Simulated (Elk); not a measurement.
A metal with nuclear charge 45.04 (Rh–Pd)

In a virtual crystal each site holds one averaged atom with a fractional nuclear charge, a model of a random alloy or of doping without local disorder.

Elk 11.2.3 (with local patches), all-electron APW+lo, PBEsol, scalar-relativistic bands, R·Kmax = 7.5, lmax = 8, energies extrapolated to zero smearing, Fermi–Dirac smearing of 0.054 eV, spheres of 2.37 bohr, meshes bcc 18×18×18, fcc 17×17×17, hcp 16×16×9; all structures at 14.10 Å³/atom, hcp at c/a = 1.62. For eight real non-magnetic metals such differences agreed with a second LAPW code within 2 meV/atom on the same meshes, but the meshes themselves leave up to 10 meV/atom. N(EF) comes from the interpolated density of states. The volume was set, not relaxed.

Which structure is lowest at this volume?

fcc, 42 meV/atom below hcp:

```tsv
structure	E − E(bcc, no spin) (meV/atom)	N(EF), interpolated DOS (states/eV/atom)
bcc	0.0	2.18
fcc	-362.8	1.50
hcp	-320.9	1.85
```

Run times: 3 timed runs behind this took 23 to 57 s of wall time each, on one thread of Arm Neoverse N1. Launch command: `OMP_NUM_THREADS=1 elk`. The hosts were shared, so the times are rough.
